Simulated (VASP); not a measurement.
# VN in VASP: notebook, part 2 of 2

VASP 6.6.1.

## 4. Work function, PBE

Input file INCAR:

```
ALGO = Fast
DIPOL = 0.5 0.5 0.500
EDIFF = 1E-6
ENCUT = 520
GGA = PE
IDIPOL = 3
ISIF = 2
ISMEAR = 1
KPAR = 4
LASPH = True
LCHARG = True
LDIPOL = True
LREAL = False
LVACPOTAV = True
LVHAR = True
LWAVE = False
NELM = 150
PREC = Accurate
SIGMA = 0.1
```

Input file KPOINTS:

```
k-points
0
Gamma
  4 4 1
```

Input file POSCAR:

```
VN                                      
1.0
    2.9124880100      0.0000000000      0.0000000000
    0.0000000000      2.9124880100      0.0000000000
    0.0000000000      0.0000000000     24.2972000000
  V               N             
     6     6
Direct
     1.0000000000000000    0.0000000000000000    0.2926523362331114
     0.5000000000000000    0.5000000000000000    0.3686126762041286
     0.0000000000000000    0.0000000000000000    0.4613512389850625
     0.5000000000000000    0.5000000000000000    0.5386487610149375
     0.0000000000000000    0.0000000000000000    0.6313873237958713
     0.5000000000000000    0.5000000000000000    0.7073476637668882
     0.5000000000000000    0.5000000000000000    0.2813329650110842
     0.0000000000000000    0.0000000000000000    0.3721932212239255
     0.5000000000000000    0.5000000000000000    0.4554284635495921
     1.0000000000000000    0.0000000000000000    0.5445715364504080
     0.5000000000000000    0.5000000000000000    0.6278067787760746
     0.0000000000000000    1.0000000000000000    0.7186670349889156
```

Potentials or basis: VASP PAW PBE potentials, release 64 (V_sv, N).

Run with:

```sh
$ cat potpaw_PBE.64/V_sv/POTCAR potpaw_PBE.64/N/POTCAR > POTCAR
$ mpirun -np 4 vasp_std > vasp.out
```

OUTCAR:

```text
EDIFF = 1E-6
   ENCUT = 520
   GGA = PE
   ISIF = 2
   ISMEAR = 1
   LASPH = True
   LREAL = False
   NELM = 150
   PREC = Accurate

 ion  position               nearest neighbor table
   1  0.000  0.000  0.293-   8 1.93   7 2.08   7 2.08   7 2.08   7 2.08   2 2.77   2 2.77   2 2.77
                             2 2.77
   2  0.500  0.500  0.369-   8 2.06   8 2.06   8 2.06   8 2.06   9 2.11   7 2.12   1 2.77   1 2.77
                             1 2.77   1 2.77
   3  0.000  0.000  0.461-  10 2.02   9 2.06   9 2.06   9 2.06   9 2.06   8 2.17   4 2.79   4 2.79
                             4 2.79   4 2.79
   4  0.500  0.500  0.539-   9 2.02  10 2.06  10 2.06  10 2.06  10 2.06  11 2.17   3 2.79   3 2.79
                             3 2.79   3 2.79
   5  0.000  0.000  0.631-  11 2.06  11 2.06  11 2.06  11 2.06  10 2.11  12 2.12   6 2.77   6 2.77
                             6 2.77   6 2.77
   6  0.500  0.500  0.707-  11 1.93  12 2.08  12 2.08  12 2.08  12 2.08   5 2.77   5 2.77   5 2.77
                             5 2.77
   7  0.500  0.500  0.281-   1 2.08   1 2.08   1 2.08   1 2.08   2 2.12
   8  0.000  0.000  0.372-   1 1.93   2 2.06   2 2.06   2 2.06   2 2.06   3 2.17
   9  0.500  0.500  0.455-   4 2.02   3 2.06   3 2.06   3 2.06   3 2.06   2 2.11
[... 610 lines left out ...]
  Direction    XX          YY          ZZ          XY          YZ          ZX
  --------------------------------------------------------------------------------------
  -------------------------------------------------------------------------------------
  Total       -9.7806249     -9.7806249      1.7171404      0.0000000     -0.0000000      0.0000000
  in kB      -76.0313438    -76.0313438     13.3484813      0.0000000     -0.0000000      0.0000000
  external PRESSURE =     -46.2380688 kB  Pullay stress =       0.0000000 kB

 VOLUME and BASIS-vectors are now :
 -----------------------------------------------------------------------------
  energy-cutoff  :      520.00
  volume of cell :      206.10
      direct lattice vectors                 reciprocal lattice vectors
     2.912488010  0.000000000  0.000000000     0.343349053  0.000000000  0.000000000
     0.000000000  2.912488010  0.000000000     0.000000000  0.343349053  0.000000000
     0.000000000  0.000000000 24.297200000     0.000000000  0.000000000  0.041157006

 POSITION                                       TOTAL-FORCE (eV/Angst)
 -----------------------------------------------------------------------------------
      0.00000      0.00000      7.11063        -0.000000      0.000000     -0.179827
      1.45624      1.45624      8.95626        -0.000000     -0.000000     -0.550157
      0.00000      0.00000     11.20954         0.000000     -0.000000     -0.205414
      1.45624      1.45624     13.08766         0.000000      0.000000      0.205414
      0.00000      0.00000     15.34094         0.000000      0.000000      0.550157
      1.45624      1.45624     17.18657         0.000000     -0.000000      0.179827
      1.45624      1.45624      6.83560         0.000000      0.000000      0.163916
      0.00000      0.00000      9.04325         0.000000      0.000000      0.268997
      1.45624      1.45624     11.06564         0.000000      0.000000      0.217691
      0.00000      0.00000     13.23156         0.000000     -0.000000     -0.217691
      1.45624      1.45624     15.25395        -0.000000     -0.000000     -0.268997
      0.00000      0.00000     17.46160         0.000000     -0.000000     -0.163916
 -----------------------------------------------------------------------------------
    total drift:                                0.000000     -0.000000     -0.000000

  FREE ENERGIE OF THE ION-ELECTRON SYSTEM (eV)
  ---------------------------------------------------
  free  energy   TOTEN  =      -115.2786746048 eV

  energy  without entropy=     -115.2805012790  energy(sigma->0) =     -115.27928350

 vacuum level on the upper side and lower side of the slab         7.976         7.976
```

OSZICAR:

```text
N       E                     dE             d eps       ncg     rms          rms(c)
DAV:   1     0.166550675371E+04    0.16655E+04   -0.65303E+04   824   0.175E+03
DAV:   2     0.513820444199E+02   -0.16141E+04   -0.15768E+04   792   0.564E+02
DAV:   3    -0.138749902497E+03   -0.19013E+03   -0.18623E+03  1048   0.176E+02
DAV:   4    -0.147236889771E+03   -0.84870E+01   -0.83233E+01   952   0.367E+01
[... 22 lines left out ...]
RMM:  27    -0.115278637746E+03   -0.56358E-04   -0.25887E-05   716   0.863E-03    0.612E-03
RMM:  28    -0.115278659618E+03   -0.21872E-04   -0.14235E-05   601   0.460E-03    0.299E-03
RMM:  29    -0.115278672381E+03   -0.12763E-04   -0.77556E-06   598   0.515E-03    0.308E-03
RMM:  30    -0.115278674080E+03   -0.16996E-05   -0.58024E-06   552   0.329E-03    0.120E-03
RMM:  31    -0.115278674605E+03   -0.52431E-06   -0.20510E-06   433   0.152E-03
   1 F= -.11527867E+03 E0= -.11527928E+03  d E =0.182667E-02
```

Wall time 47 s (4 MPI ranks of Intel Xeon 6975P-C (Granite Rapids), shared host); peak memory 0.34 GiB.

Results:

```yaml
Free_energy: -115.2787 eV
Largest_force: 0.550 eV/Å
Band_gap_on_the_k_mesh: none (metal or under the smearing width)
Work_function_of_the_upper_face: 3.79 eV
Work_function_of_the_lower_face: 3.79 eV
```

Forces in eV/Å, atoms in the order of the input:
```
V    0.000  0.000 -0.180
V    0.000  0.000 -0.550
V    0.000  0.000 -0.205
V    0.000  0.000  0.205
V    0.000  0.000  0.550
V    0.000  0.000  0.180
N    0.000  0.000  0.164
N    0.000  0.000  0.269
N    0.000  0.000  0.218
N    0.000  0.000 -0.218
N    0.000  0.000 -0.269
N    0.000  0.000 -0.164
```

Levels at points of the mesh, in eV from the Fermi level:
```tsv
k point	band 50	band 51	band 52	band 53	band 54	band 55	band 56	band 57	band 58	band 59
(0.00, 0.00, 0.00)	-2.22	-2.22	-2.12	-1.58	-1.45	-1.30	-1.30	-0.49	-0.37	-0.37
(0.50, 0.00, 0.00)	0.03	0.24	0.24	0.47	0.48	0.50	0.50	0.64	0.71	0.74
(0.50, 0.50, 0.00)	-2.89	-1.97	-1.97	-1.09	-1.09	0.64	0.64	1.13	1.16	1.21
```

Caveat: the k mesh is coarse (spacing up to 0.54 Å⁻¹), so the values aren't converged; the run has no spin polarisation. With open d or f shells a metallic result of PBE can be an artefact of self-interaction; +U or a hybrid may open a gap.

## 5. Summary

| k mesh | mesh quality | gap on the mesh (eV) | largest force (eV/Å) | work function (eV) |
| --- | --- | --- | --- | --- |
| 13 × 13 × 1 | not flagged | none | - | 3.87 |
| 21 × 21 × 1 | not flagged | none | 0.04 | 3.87 |
| 4 × 4 × 1 | coarse | none | 0.55 | 3.79 |

Alike in all rows: task work function; level PBE; potentials or basis VASP PAW PBE potentials, release 64 (V_sv, N); no spin polarisation; cell as given; cutoff (eV) 520; smearing methfessel-paxton 0.1 eV.

Caveats: some runs use coarse meshes; the run has no spin polarisation.

Absolute energies hang on the potentials; compare differences alone.
